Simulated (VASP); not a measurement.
A run of VASP 6.6.1:

INCAR

```
PREC = Accurate ; ENCUT = 520
EDIFF = 1E-7 ; ISMEAR = 0
SIGMA = 0.02 ; LREAL = F
LASPH = T ; NELM = 60
ALGO = Fast ; ISIF = 2
LWAVE = F ; LCHARG = F
LDIPOL = T ; IDIPOL = 3
DIPOL = 0.5 0.5 0.378 ; GGA = PS
NBANDS = 11
```

Contents of KPOINTS:

```
regular mesh
0
Gamma
  9 9 1
```

The input POSCAR:

```
AlN
1.0
    3.1136952740      0.0000002875      0.0000000000
   -1.5568478860      2.6965390632      0.0000000000
    0.0000000000      0.0000000000     23.8000000000
Al N
1 1
Direct
    0.3333333333      0.6666666667      0.3781512605
    0.6666666667      0.3333333333      0.3781512605
```

Potentials or basis: VASP PAW PBE potentials, release 64 (Al, N).

Run with:

```sh
$ cat potpaw_PBE.64/Al/POTCAR potpaw_PBE.64/N/POTCAR > POTCAR
$ mpirun -np 1 vasp_std > vasp.out
```

Hardware: 1 thread of Intel(R) Xeon(R) 6975P-C (Granite Rapids), with other jobs on the host.

Task: Estimate the wall time of this run.

Result: It took 40 s on 1 thread of Intel(R) Xeon(R) 6975P-C (Granite Rapids), with other jobs on the host, peak memory 0.3 GiB. Counts: scf iterations 23, k points 12.
